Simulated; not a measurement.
## Structure search for Zr3AlN4

These are results of DFT PBE, scalar-relativistic, plane waves, PAW, not measurements. All cells share a 420 eV cutoff and Γ-centred k meshes spaced at most about 0.3 Å⁻¹ (about 0.25 or finer for metals, 2π included). No spin polarisation.

Energies over the elements count from the elements' standard structures at the same level (N₂ as a molecule), with no fitted energy shifts.

Temperature and zero-point effects are left out. Only the structures computed here compete, so a lower one can exist. For metals, differences of a few meV/atom aren't resolved.

Invented guesses were relaxed alike, and ends that match in structure were merged. ΔE counts from the first row. Coordination counts N atoms around Al and Zr (those within 1.25 times the shortest such distance or 1.15 times the sum of covalent radii, 1.27 where that leaves under three; a plus sign parts nearer from farther groups; the shortest distance is added where it exceeds 1.18 times the sum of covalent radii). The ends were matched against large subsets of the Crystallography Open Database and the Materials Project, so a missing match doesn't prove that a structure is unreported.

| # | reached from | type and space group | atoms | Å³/atom | coordination | ΔE (meV/atom) | gap on mesh (eV) | in databases |
| --- | --- | --- | --- | --- | --- | --- | --- | --- |
| 1 | a cell proposed by chemical analogy | R-3m (No. 166) | 8 | 11.3 | Zr 6, Al 6 | 0 | 0.00 | no match |
| 2 | a relaxed cell, shaken at random and relaxed again | Pmm2 (No. 25) | 8 | 11.5 | Zr 6, Al 4 | 10 | 0.00 | loose match only |
| 3 | a cell proposed by chemical analogy | P4/mmm (No. 123) | 8 | 11.4 | Zr 6, Al 2+4 | 14 | 0.00 | loose match only |
| 4 | MnNi3O4 type (Pmmm) | Pmmm (No. 47) | 8 | 11.4 | Zr 6, Al 6 | 18 | 0.00 | no match |
| 5 | Zr and Al ordered on rock salt sites | I4/mmm (No. 139) | 8 | 11.5 | Zr 6, Al 2+4 | 31 | 0.00 | no match |
| 6 | LiTi3O4 type (Amm2), changed on relaxing | Cmmm (No. 65) | 8 | 11.3 | Zr 6, Al 6 | 36 | 0.00 | no match |
| 7 | Zr and Al ordered on rock salt sites | Pm-3m (No. 221) | 8 | 11.7 | Zr 6, Al 6 from 2.3 Å | 102 | 0.00 | no match |
| 8 | Zr/Al ordered on a cell of ZrN | P-6m2 (No. 187) | 8 | 11.4 | Zr 6, Al 6 | 140 | 0.00 | no match |
| 9 | Zr and Al ordered on zinc blende sites | P-4m2 (No. 115) | 8 | 14.2 | Zr 4, Al 4 | 239 | 0.00 | no match |
| 10 | Zr and Al ordered on zinc blende sites | I-42m (No. 121) | 8 | 14.2 | Zr 4, Al 4 | 267 | 0.00 | no match |
| 11 | Zr and Al ordered on zinc blende sites | P-43m (No. 215) | 8 | 14.2 | Zr 4, Al 4 | 281 | 0.00 | no match |

The lowest: Space group R-3m (No. 166), trigonal, a = 3.159 Å, c = 31.424 Å. Around Zr on a site of symmetry -3m lie 6 N at 2.28 Å and 12 Zr at 3.16–3.24 Å; Zr on a site of symmetry 3m is surrounded by 6 N at 2.25–2.33 Å, 3 Al at 3.14 Å and 9 Zr at 3.16–3.24 Å; around Al lie 6 N at 2.14 Å, 6 Zr at 3.14 Å and 6 Al at 3.16 Å; N on its first site has 6 Zr at 2.25–2.28 Å; N on its second site is surrounded by 3 Al at 2.14 Å and 3 Zr at 2.33 Å. Its energy over the elements is −1.47 eV/atom. A negative formation energy is needed for stability but isn't enough: competing phases decide. An observed structure of this formula, if there is one, may be missing.

```cif
data_structure
_symmetry_space_group_name_H-M 'R-3m:H'
_symmetry_Int_Tables_number 166
_cell_length_a 3.1590
_cell_length_b 3.1590
_cell_length_c 31.4238
_cell_angle_alpha 90.000
_cell_angle_beta 90.000
_cell_angle_gamma 120.000
_cell_volume 271.57
loop_
_atom_site_label
_atom_site_type_symbol
_atom_site_symmetry_multiplicity
_atom_site_Wyckoff_symbol
_atom_site_fract_x
_atom_site_fract_y
_atom_site_fract_z
_atom_site_occupancy
Zr1 Zr 3 b 0.33333 0.66667 0.16667 1
Zr2 Zr 6 c 0.00000 0.00000 0.25187 1
Al1 Al 3 a 0.00000 0.00000 0.00000 1
N1 N 6 c 0.66667 0.33333 0.21019 1
N2 N 6 c 0.33333 0.66667 0.29788 1
```

The second: Space group Pmm2 (No. 25), orthorhombic, a = 3.205 Å, b = 8.928 Å, c = 3.225 Å. Around Zr on a site of symmetry m lie 6 N at 2.22–2.29 Å, 2 Al at 3.07 Å and 8 Zr at 3.19–3.23 Å; Zr on a site of symmetry mm2 has 4 N at 2.27–2.28 Å, 2 N at 2.45 Å and 12 Zr at 3.19–3.23 Å; around Al lie 4 N at 2.02–2.03 Å, 2 N at 2.56 Å and 4 Zr at 3.07 Å; around N on a site of symmetry m lie 1 Al at 2.03 Å, 4 Zr at 2.28–2.29 Å and 1 Zr at 2.45 Å; 2 more sites not described. Counting N atoms around Al and Zr, the first has Zr 6, Al 6 and the second has Zr 6, Al 4. Cells relaxed within their symmetry can be saddle points.

Space group Pmm2 (No. 25). a = 3.205 Å, b = 8.928 Å, c = 3.225 Å, α = 90.00°, β = 90.00°, γ = 90.00°
```
atom  site  symmetry       x       y       z
  Zr    2h       m..  0.5000  0.7484  0.4985
  Zr    1a       mm2  0.0000  0.0000  0.9973
  Al    1b       mm2  0.0000  0.5000  0.0676
   N    2g       m..  0.0000  0.7257  0.9955
   N    1d       mm2  0.5000  0.5000  0.4487
   N    1c       mm2  0.5000  0.0000  0.4991
```

Some candidate types were left out of the draw beforehand, so a known form may be missing.
